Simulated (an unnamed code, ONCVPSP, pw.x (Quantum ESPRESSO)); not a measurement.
## What a changed setting does to a pw.x run (bcc Ra)

Potential: optimised norm-conserving Vanderbilt (ONCV), ONCVPSP 4.0.1.1 (patched build), PBE; core [Xe] 4f14 5d10, reference 6s2 6p6 7s2; waves: 6s+7s: rc 2.45 bohr, ncon 3, nbas 7, qcut 3.8 1/bohr, 2 projectors; 6p: rc 2.30 bohr, ncon 4, nbas 8, qcut 3 1/bohr, 1 projector; d scattering state at 0.2 Ha: rc 2.35 bohr, ncon 4, nbas 7, qcut 4.5 1/bohr, 1 projector; local part: polynomial inside 1.70 bohr (lpopt 5, dvloc0 1 Ha); core correction: none. In the d channel the program set the typed energies aside and used 0.050 Ha.

The reference run (k-mesh 9³, cutoffs 90/360 Ry, Fermi–Dirac 0.01 Ry, mixing_beta 0.4, conv_thr 1e-9, no spin) gives 0.27 GPa at 68.232 Å³/atom, where all-electron LAPW gives 0.34 GPa. This run, with its own iteration cap, changes k-mesh points per axis to 3.

```
&control
  calculation='scf', prefix='x', pseudo_dir='./', outdir='./tmp', tstress=.true., disk_io='none'
/
&system
  ibrav=0, nat=1, ntyp=1, ecutwfc=90, ecutrho=360, nbnd=12,
  occupations='smearing', smearing='fd', degauss=0.01
/
&electrons
  conv_thr=1e-09, mixing_beta=0.4, electron_maxstep=70
/
ATOMIC_SPECIES
Ra 1.0 Ra.UPF
CELL_PARAMETERS angstrom
  -2.57420247 2.57420247 2.57420247
  2.57420247 -2.57420247 2.57420247
  2.57420247 2.57420247 -2.57420247
ATOMIC_POSITIONS crystal
Ra 0.0000 0.0000 0.0000
K_POINTS automatic
3 3 3 0 0 0
```

```bash
pw.x < Ra.scf.in > Ra.scf.out
```

Task: How does the run end?

Result: It converges in 8 iterations; the free energy moves by +77.8 meV/atom and the pressure by -0.40 GPa.

```
Message from routine setup:
     using ibrav=0 with symmetry is DISCOURAGED, use correct ibrav instead
     lattice parameter (alat)  =       8.4256  a.u.
     unit-cell volume          =     460.4524 (a.u.)^3
     number of electrons       =        10.00
     number of Kohn-Sham states=           12
     kinetic-energy cutoff     =      90.0000  Ry
     charge density cutoff     =     360.0000  Ry
     scf convergence threshold =      1.0E-09
     Exchange-correlation= PBE
     number of k points=     4  Fermi-Dirac smearing, width (Ry)=  0.0100
     iteration #  1     ecut=    90.00 Ry     beta= 0.40
     total energy              =     -48.60834042 Ry
     estimated scf accuracy    <       0.00134726 Ry
     iteration #  2     ecut=    90.00 Ry     beta= 0.40
     total energy              =     -48.60844513 Ry
     estimated scf accuracy    <       0.00026618 Ry
     iteration #  3     ecut=    90.00 Ry     beta= 0.40
     total energy              =     -48.60851051 Ry
     estimated scf accuracy    <       0.00002277 Ry
     iteration #  4     ecut=    90.00 Ry     beta= 0.40
     total energy              =     -48.60851502 Ry
     estimated scf accuracy    <       0.00000108 Ry
     iteration #  5     ecut=    90.00 Ry     beta= 0.40
     total energy              =     -48.60851564 Ry
     estimated scf accuracy    <       0.00000014 Ry
     iteration #  6     ecut=    90.00 Ry     beta= 0.40
     total energy              =     -48.60851566 Ry
     estimated scf accuracy    <       0.00000003 Ry
     iteration #  7     ecut=    90.00 Ry     beta= 0.40
     total energy              =     -48.60851566 Ry
     estimated scf accuracy    <          5.3E-09 Ry
     iteration #  8     ecut=    90.00 Ry     beta= 0.40
     the Fermi energy is     6.1776 ev
!    total energy              =     -48.60851566 Ry
     estimated scf accuracy    <          5.3E-11 Ry
     smearing contrib. (-TS)   =      -0.00890284 Ry
     The total energy is F=E-TS. E is the sum of the following terms:
     one-electron contribution =     -11.87146976 Ry
     hartree contribution      =       7.51171519 Ry
     xc contribution           =      -6.83410970 Ry
     ewald contribution        =     -37.40574856 Ry
     convergence has been achieved in   8 iterations
          total   stress  (Ry/bohr**3)                   (kbar)     P=       -1.29
     Message from routine punch:
     Nothing written, as per user request (disk_io='none')
```

The run took about 7 s on one core of a shared host (Neoverse-V1, 64 threads, 503 GiB, load 72).

The version of Quantum ESPRESSO was 7.5.
